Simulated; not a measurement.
## LuTa₂ and its competing phases

Computed with an electronic-structure code, DFT PBE, scalar-relativistic, plane waves, PAW. Settings: cutoff 420 eV, Γ-centred meshes spaced at most about 0.3 Å⁻¹, and about 0.25 Å⁻¹ or finer for metals (2π included), Gaussian smearing. No spin polarisation.

Formation energies are uncorrected and refer to the elements' standard structures at the same level.

Temperature and zero-point effects are left out. Spin–orbit coupling, which can matter for Ta, is left out.

The only competitors are the elements: no database compound of this system was among the rivals.

The candidate was reached from: HfFe2 type (Fd-3m).

```
Lu Ta
1.0
     0.00000    4.02629    4.02629
     4.02629    0.00000    4.02629
     4.02629    4.02629    0.00000
Lu Ta
2 4
Direct
  0.00000 0.00000 0.00000
  0.25000 0.25000 0.25000
  0.62500 0.62500 0.62500
  0.12500 0.62500 0.62500
  0.62500 0.12500 0.62500
  0.62500 0.62500 0.12500
```

Problem. Is it stable, and against what?

Solution. Not stable. Its formation energy is 0.235 eV/atom. The lowest competing mixture at this composition is this:

| phase | space group | source | share of atoms | ΔE_f (eV/atom) |
| --- | --- | --- | --- | --- |
| Lu | - | element | 0.3333 | 0.000 |
| Ta | - | element | 0.6667 | -0.0011 |

The lowest database cell of Ta (-0.0011) lies slightly below the reference, hence the non-zero entry.

The mixture lies at -0.001 eV/atom, and the candidate lies 0.24 eV/atom above it. The candidate matches no cell in the subsets of the Crystallography Open Database and the Materials Project at hand. The margin is far too high for a likely synthesis. It has the cubic Laves (C15) type.
